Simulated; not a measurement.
Theory: DFT PBE, scalar-relativistic, plane waves, PAW. Plane waves to 420 eV, a 16×16×16 mesh through Γ for the 10-atom cell and 0.02 eV Gaussian smearing; no spin polarisation.

Formation energies are uncorrected and refer to the elements' standard structures at the same level (N₂ as a molecule).

Question: Find a candidate tetragonal semiconductor with formula Sc2Ga3N5, with a gap near 0.6 eV, a formation energy near −0.69 eV/atom and about 11 Å³ per atom, in a cell of 10 atoms.

Answer: Sc2Ga3N5, space group I4/mmm (No. 139). Sc is surrounded by 6 N at 2.21 Å, 8 Ga at 3.10–3.12 Å and 4 Sc at 3.12 Å; Ga on a site of symmetry 4mm is surrounded by 1 N at 2.03 Å, 5 N at 2.19–2.21 Å, 8 Ga at 3.03–3.12 Å and 4 Sc at 3.10 Å; around Ga on a site of symmetry 4/mmm lie 6 N at 2.19–2.21 Å, 8 Sc at 3.12 Å and 4 Ga at 3.12 Å; around N on a site of symmetry 4mm lie 1 Ga at 2.03 Å, 4 Ga at 2.21 Å and 1 Sc at 2.21 Å; 2 more sites not described.

```
Sc Ga N
1.0
    -1.56179    1.56179   10.82780
     1.56179   -1.56179   10.82780
     1.56179    1.56179  -10.82780
Sc Ga N
2 3 5
Direct
  0.89806 0.89806 0.00000
  0.10194 0.10194 0.00000
  0.70217 0.70217 0.00000
  0.29783 0.29783 0.00000
  0.50000 0.50000 0.00000
  0.79596 0.79596 0.00000
  0.39878 0.39878 0.00000
  0.00000 0.00000 0.00000
  0.60122 0.60122 0.00000
  0.20404 0.20404 0.00000
```

The volume per atom is 10.56 Å³. The density is 5.80 g/cm³, the formation energy is −0.688 eV/atom and the gap on the 16×16×16 mesh of the 10-atom cell is 0.59 eV.

The structure comes from a generated guess, relaxed at this level; another structure or a mixture of phases may lie lower. Other answers may fit too; this one was computed.

Kohn–Sham gaps at this level usually fall short of measured ones. A structure relaxed within its symmetry needn't be a true minimum.

Wall-clock times with 10 atoms in the input, where recorded: PBE single point (2 runs), 5.8 to 24 s each; PBE cell relaxation (2 runs), 40 s to 2 min each. They ran on 4 threads of Intel Xeon at 2.6 GHz (Ice Lake). Launch command: `dft run input.yaml --threads 4 --pin off --max-ram 8192MiB --backend cpu --events-out ev --progress --plain --runs-dir out`. This isn't a like-for-like benchmark. The hosts were shared with other jobs. The program was a development build.
